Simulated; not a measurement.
**Is this Ga5As2N3 stable against decomposition?**

The calculation used DFT PBE, scalar-relativistic, plane waves, PAW. All cells share a 420 eV cutoff and Γ-centred k meshes spaced at most about 0.3 Å⁻¹ (about 0.25 or finer for metals, 2π included). No spin polarisation.

Formation energies are uncorrected and refer to the elements' standard structures at the same level (N₂ as a molecule).

Temperature and zero-point effects are left out. The reference form of As is held partly by dispersion forces, which this level lacks.

The competitors are the elements and 4 reference phases of this chemical system (from databases or known types: Ga2AsN, Ga3As, GaAs, GaN), relaxed at the same level; other known phases may be missing.

The candidate was reached from: As and N ordered on zinc blende sites.

```cif
data_structure
_symmetry_space_group_name_H-M 'I-4m2'
_symmetry_Int_Tables_number 119
_cell_length_a 3.5616
_cell_length_b 3.5616
_cell_length_c 25.0285
_cell_angle_alpha 90.000
_cell_angle_beta 90.000
_cell_angle_gamma 90.000
_cell_volume 317.48
loop_
_atom_site_label
_atom_site_type_symbol
_atom_site_symmetry_multiplicity
_atom_site_Wyckoff_symbol
_atom_site_fract_x
_atom_site_fract_y
_atom_site_fract_z
_atom_site_occupancy
Ga1 Ga 4 e 0.50000 0.50000 0.41859 1
Ga2 Ga 2 b 0.50000 0.50000 0.00000 1
Ga3 Ga 4 e 0.50000 0.50000 0.20822 1
As1 As 4 f 0.50000 0.00000 0.14480 1
N1 N 4 f 0.00000 0.50000 0.03961 1
N2 N 2 c 0.00000 0.50000 0.25000 1
```

Q: Where does it stand against these competitors?

A: Not stable. Its formation energy is -0.110 eV/atom. The lowest competing mixture at this composition is this:

| phase | space group | source | share of atoms | ΔE_f (eV/atom) |
| --- | --- | --- | --- | --- |
| GaAs | F-43m (No. 216) | COD | 0.4000 | -0.352 |
| GaN | P6_3mc (No. 186) | Materials Project | 0.6000 | -0.443 |

The mixture lies at -0.407 eV/atom, and the candidate lies 0.30 eV/atom above it. The candidate matches no cell in the subsets of the Crystallography Open Database and the Materials Project at hand. The margin is far too high for a likely synthesis.
